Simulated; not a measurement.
The calculation used DFT PBE, scalar-relativistic, plane waves, PAW. Settings: cutoff 420 eV, Γ-centred meshes spaced at most about 0.3 Å⁻¹ (2π included), Gaussian smearing. No spin polarisation.

Energies over the elements count from the elements' standard structures at the same level, with no fitted energy shifts.

Temperature and zero-point effects are left out. These runs have no spin–orbit coupling, which can matter for Te. Kohn–Sham gaps at this level usually fall short of measured ones. The missing spin–orbit coupling can work the other way here. The reference form of Te is held partly by dispersion forces, which this level lacks.

The competitors are the elements and 14 reference phases of this chemical system (from databases or known types, among them CdTe, Mg15Cd, Mg2Cd, Mg3Cd, Mg5Cd, Mg5Te, Mg7Cd, MgCd), relaxed at the same level; other known phases may be missing.

**Question.** Find a crystal containing Mg, Cd and Te that lies within 0.1 eV/atom of the hull of database phases or under it, with a gap near 1.0 eV.

**Answer.** MgCd₃Te₄, space group P-4m2 (No. 115), at -0.566 eV/atom against the elements, with a gap of 0.96 eV on its mesh. Around Mg lie 4 Te at 2.82 Å; Cd on a site of symmetry -4m2 is surrounded by 4 Te at 2.86 Å; Cd on a site of symmetry 2mm has 4 Te at 2.86–2.87 Å; Te on its first site has 2 Mg at 2.82 Å and 2 Cd at 2.87 Å; 1 more site not described.

```cif
data_structure
_symmetry_space_group_name_H-M 'P-4m2'
_symmetry_Int_Tables_number 115
_cell_length_a 4.6696
_cell_length_b 4.6696
_cell_length_c 13.1342
_cell_angle_alpha 90.000
_cell_angle_beta 90.000
_cell_angle_gamma 90.000
_cell_volume 286.39
loop_
_atom_site_label
_atom_site_type_symbol
_atom_site_symmetry_multiplicity
_atom_site_Wyckoff_symbol
_atom_site_fract_x
_atom_site_fract_y
_atom_site_fract_z
_atom_site_occupancy
Mg1 Mg 1 d 0.00000 0.00000 0.50000 1
Cd1 Cd 1 a 0.00000 0.00000 0.00000 1
Cd2 Cd 2 f 0.50000 0.50000 0.25249 1
Te1 Te 2 g 0.50000 0.00000 0.37928 1
Te2 Te 2 g 0.50000 0.00000 0.87378 1
```

The lowest competing mixture:

```tsv
phase	space group	source	share of atoms	ΔE_f (eV/atom)
CdTe	F-43m (No. 216)	COD	0.7500	-0.464
MgTe	P6_3mc (No. 186)	Materials Project	0.2500	-0.883
```

The candidate lies level with it within the noise. The candidate matches no cell in the subsets of the Crystallography Open Database and the Materials Project at hand. Other answers may fit too; this one was computed.
